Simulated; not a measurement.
Sb5S2, before and after

This trial cell of Sb5S2 was written down by chemical analogy (R-3m, No. 166). Its size is a guess.

start:

Space group R-3m:H (No. 166). a = 4.100 Å, b = 4.100 Å, c = 38.800 Å, α = 90.00°, β = 90.00°, γ = 120.00°
```json
{"atom": "Sb", "site": "6c", "symmetry": "3m", "x": "0.3333", "y": "0.6667", "z": "0.0937"}
{"atom": "Sb", "site": "6c", "symmetry": "3m", "x": "0.6667", "y": "0.3333", "z": "0.0503"}
{"atom": "Sb", "site": "3a", "symmetry": "-3m", "x": "0.0000", "y": "0.0000", "z": "0.0000"}
{"atom": "S", "site": "6c", "symmetry": "3m", "x": "0.0000", "y": "0.0000", "z": "0.1320"}
```

All numbers below come from an electronic-structure code, DFT PBE, scalar-relativistic, plane waves, PAW. Cutoff 420 eV, Gaussian smearing, Γ-centred meshes. Cell and atoms relax first on a coarse mesh, the cell is then made exact in the group found at 0.06 to 0.08 Å, and last on a converged mesh; the steps can't lower the symmetry of their start. No spin polarisation.

end:

Space group R-3m:H (No. 166). a = 4.091 Å, b = 4.091 Å, c = 42.712 Å, α = 90.00°, β = 90.00°, γ = 120.00°
```
atom  site  symmetry       x       y       z
  Sb    6c        3m  0.6667  0.3333  0.7629
  Sb    6c        3m  0.0000  0.0000  0.7117
  Sb    3a       -3m  0.0000  0.0000  0.0000
   S    6c        3m  0.3333  0.6667  0.7937
```

The symmetry stays R-3m (No. 166). The volume per atom grows by 9.6 %, from 26.9 to 29.5 Å³. The shortest distance goes from 2.80 Å (Sb–S) to 2.71 Å (Sb–S). The ratio c/a of the conventional cell changes by a factor of 1.10.

```json
{
  "Volume per atom": "29.5 Å³",
  "Density": "5.4 g/cm³",
  "Energy over the elements": "+0.07 eV/atom",
  "Gap on the 12×12×12 mesh of the 7-atom cell": "0 eV (a metal)"
}
```

The zero of energy is the elements' standard structures at the same level; no fitted shifts are applied. The separate elements lie lower, so it is unstable against them.

The last run used Gaussian smearing of 0.10 eV. Weakly bound directions are ill-defined at this level, which has no dispersion term. Spin–orbit coupling, which can matter for Sb, is left out. An odd number of electrons in the primitive cell allows no gap without spin; a larger cell or a magnetic state could open one. The reference form of S is held partly by dispersion forces, which this level lacks. Symmetry constrained the relaxation, so the result can be a saddle point. Another cell of the same search, in R-3m, lies 122 meV/atom lower, so this cell isn't the stable form at this level.

Cost: 3 of the runs behind this (PBE cell relaxation; inputs of 7 atoms) needed 53 s to 10 min of wall time each, on one thread of Arm Neoverse V1. Launch command: `dft run input.yaml --threads 1 --pin off --max-ram 2560MiB --backend cpu --events-out ev --progress --plain --runs-dir out`. The hosts were shared with other jobs. The program was a development build.
